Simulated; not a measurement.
**Bi, dhcp: geometry optimisation**

Computed with DFT, PBEsol, plane waves (420 eV) with PAW, scalar-relativistic. The PAW files were generated under PBE, with cores re-solved for the functional.

k-point mesh 10×10×3, Fermi-Dirac smearing 0.1 eV, no spin polarisation. Cell and atoms relax.

Starting structure:

```xyz
4
Lattice="3.5580 0.0000 0.0000 -1.7790 3.0813 0.0000 0.0000 0.0000 11.6204" Properties=species:S:1:pos:R:3 pbc="T T T"
Bi    0.0000    0.0000    0.0000
Bi    0.0000    0.0000    5.8102
Bi    0.0000    2.0542    2.9051
Bi    1.7790    1.0271    8.7153
```

Question: What cell does the relaxation end in?

Answer: P6_3/mmc with a = 3.469 Å, c = 11.568 Å (c/a = 3.334); 30.15 Å³ per atom against 31.85 at the start (-5.3 %).

Question: How much energy does the relaxation gain?

Answer: 18.4 meV per atom.

Cost: the PBEsol relaxation behind this (4 atoms in its input) took 16 s of wall time on 2 threads of Arm Neoverse V1. The host was shared with other jobs. The program was a development build.
